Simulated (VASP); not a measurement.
# LiH: polarisability of a molecule

LiH, molecule in box, 2 atoms in the cell. PBE; PAW potentials Li_sv, H (PBE set).

Vacuum between images (Å): 13; Field step (eV/Å): 0.05; Starting geometry: molecule relaxed first with the same functional.

## Input

INCAR.step1:
```
PREC = Accurate
ENCUT = 750
EDIFF = 1E-8
ISMEAR = 0
SIGMA = 0.01
LREAL = False
LASPH = True
ALGO = Normal
NELM = 120
LWAVE = False
LCHARG = False
GGA = PE
ISYM = 0
LDIPOL = True
IDIPOL = 1
DIPOL = 0.5 0.5 0.5
EFIELD = -0.05
```

INCAR.step2, as INCAR.step1 but for:
```
- EFIELD = -0.05
+ EFIELD = 0.05
```

INCAR.step3, as INCAR.step2 but for:
```
- IDIPOL = 1
- EFIELD = 0.05
+ IDIPOL = 2
+ EFIELD = -0.05
```

INCAR.step4, as INCAR.step3 but for:
```
- EFIELD = -0.05
+ EFIELD = 0.05
```

INCAR.step5, as INCAR.step4 but for:
```
- IDIPOL = 2
- EFIELD = 0.05
+ IDIPOL = 3
+ EFIELD = -0.05
```

INCAR.step6, as INCAR.step5 but for:
```
- EFIELD = -0.05
+ EFIELD = 0.05
```

KPOINTS:
```
Automatic mesh
0
Gamma
  1 1 1
  0 0 0
```

POSCAR:
```
LiH
1.0
   14.6100000000      0.0000000000      0.0000000000
    0.0000000000     14.6100000000      0.0000000000
    0.0000000000      0.0000000000     14.6100000000
Li H
1 1
Direct
    0.4999999994      0.4999999989      0.4449096662
    0.5000000006      0.5000000011      0.5550903338
```

Commands (each step's output is kept before the next begins):
```
cat potpaw_PBE.64/Li_sv/POTCAR potpaw_PBE.64/H/POTCAR > POTCAR
cp INCAR.step1 INCAR
mpirun -np 4 vasp_gam > vasp.out
rm WAVECAR CHG
cp INCAR.step2 INCAR
mpirun -np 4 vasp_gam > vasp.out
rm WAVECAR CHG
cp INCAR.step3 INCAR
mpirun -np 4 vasp_gam > vasp.out
rm WAVECAR CHG
cp INCAR.step4 INCAR
mpirun -np 4 vasp_gam > vasp.out
rm WAVECAR CHG
cp INCAR.step5 INCAR
mpirun -np 4 vasp_gam > vasp.out
rm WAVECAR CHG
cp INCAR.step6 INCAR
mpirun -np 4 vasp_gam > vasp.out
```

## Result

- Mean polarisability (Å³): 4.97
- Along x, y and z of the box (Å³): 4.97, 4.97, 4.99

VASP 6.6.1 took 892 s on 4 cores (Intel Xeon Platinum 8259CL @ 2.50GHz (Skylake/Cascade Lake)), a shared host.
